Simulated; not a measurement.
**Which form of NdSb under pressure?**

These are results of an electronic-structure code, DFT PBE, scalar-relativistic, plane waves, PAW, and for the lanthanide a 4f-in-core norm-conserving potential, not measurements. All cells share a 660 eV cutoff and Γ-centred k meshes spaced at most about 0.3 Å⁻¹ (about 0.25 or finer for metals, 2π included). No spin polarisation.

All energies are static (0 K, no zero-point motion). All cells are relaxed at this level.

| form | space group | conventional cell | V (Å³/atom) | E over A (meV/atom) |
| --- | --- | --- | --- | --- |
| A | Fm-3m (No. 225) | a = 6.385 Å | 32.54 | 0 |
| B | Cmcm (No. 63) | a = 4.261 Å, b = 12.033 Å, c = 4.818 Å | 30.88 | 142 |
| C | P4/mmm (No. 123) | a = 4.121 Å, c = 3.408 Å | 28.94 | 266 |

Question: Estimate the pressure at which each denser form shown overtakes A in enthalpy, neglecting compression, and say which comes first.

Answer: With H = E + PV and fixed volumes, the enthalpies cross at P = ΔE/(V_A − V) for a denser form of volume V). For B: 0.142 eV / 1.66 Å³ = 0.0855 eV/Å³ = 14 GPa. For C: 0.266 eV / 3.60 Å³ = 0.0739 eV/Å³ = 12 GPa. (1 eV/Å³ = 160.2 GPa.) The first two are too close to order by this estimate. Past that, no form computed is denser than C, so the others never become lowest. The more open form is usually the softer one, so ΔV shrinks under load and the true crossing tends to lie higher; dense phases that weren't computed may step in before it.

Origin: A, reached from a cell as deposited in COD, among other starts; B, invented; C, reached from a cell as deposited in COD. Spin–orbit coupling, which can matter for Sb, is left out. Some types were kept out of the candidates beforehand, so the set may lack a known form.

The lanthanide is trivalent by construction, without f bands, f moments or other valences.
